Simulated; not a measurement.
What a trial cell of ZrSe2 relaxes into

All numbers below come from an electronic-structure code, DFT PBE+D3(BJ), scalar-relativistic, plane waves, PAW. Cutoff 420 eV, Gaussian smearing, Γ-centred meshes. Cell and atoms relax on a converged mesh. The steps can't lower the symmetry of their start. No spin polarisation.

Recipe of this trial structure of ZrSe2: sheets of the CeSe2 type stacked in turn (P-3m1, No. 164) (elements of the layers in order: ZrSe2 (CeSe2 type), ZrSe2 (CeSe2 type)). A sheet's type names the database crystal that the layer was cut from.

```cif
data_structure
_symmetry_space_group_name_H-M 'P-3m1'
_symmetry_Int_Tables_number 164
_cell_length_a 3.9946
_cell_length_b 3.9946
_cell_length_c 12.1441
_cell_angle_alpha 90.000
_cell_angle_beta 90.000
_cell_angle_gamma 120.000
_cell_volume 167.82
loop_
_atom_site_label
_atom_site_type_symbol
_atom_site_symmetry_multiplicity
_atom_site_Wyckoff_symbol
_atom_site_fract_x
_atom_site_fract_y
_atom_site_fract_z
_atom_site_occupancy
Zr1 Zr 2 d 0.66667 0.33333 0.75000 1
Se1 Se 2 d 0.33333 0.66667 0.87031 1
Se2 Se 2 c 0.00000 0.00000 0.62969 1
```

The zero of energy is the elements' standard structures at the same level; no fitted shifts are applied.

Question: Describe the relaxed structure.

Answer: The symmetry stays P-3m1 (No. 164). The volume per atom shrinks by 7.1 %, from 28.0 to 26.0 Å³. The shortest distance goes from 2.73 Å (Zr–Se) to 2.68 Å (Zr–Se). The ratio c/a of the conventional cell changes by a factor of 1.13. The energy falls by about 0.09 eV/atom (the start's value is from the coarse mesh). Conventional cell: a = 3.744 Å, c = 12.844 Å. Zr has 6 Se at 2.68–2.69 Å; Se on its first site has 3 Zr at 2.69 Å; around Se on its second site lie 3 Zr at 2.68 Å.

Space group P-3m1 (No. 164). a = 3.744 Å, b = 3.744 Å, c = 12.844 Å, α = 90.00°, β = 90.00°, γ = 120.00°
| atom | site | symmetry | x | y | z |
| --- | --- | --- | --- | --- | --- |
| Zr | 2d | 3m. | 0.6667 | 0.3333 | 0.7578 |
| Se | 2d | 3m. | 0.3333 | 0.6667 | 0.8820 |
| Se | 2c | 3m. | 0.0000 | 0.0000 | 0.6339 |

Question: Give its energy and gap.

Answer: The formation energy is −1.317 eV/atom and the gap on the 12×12×4 mesh of the 6-atom cell is 0.08 eV.

A negative formation energy is needed for stability but isn't enough: competing phases decide.

The last run used Gaussian smearing of 0.01 eV. Kohn–Sham gaps at this level usually fall short of measured ones. Small gaps are read on the mesh alone, and bands can cross between its points. A structure relaxed within its symmetry needn't be a true minimum. In all, the 3 runs took 13 min on 1 thread of Intel(R) Xeon(R) Processor @ 2.50GHz (Skylake/Cascade Lake), on a shared host.
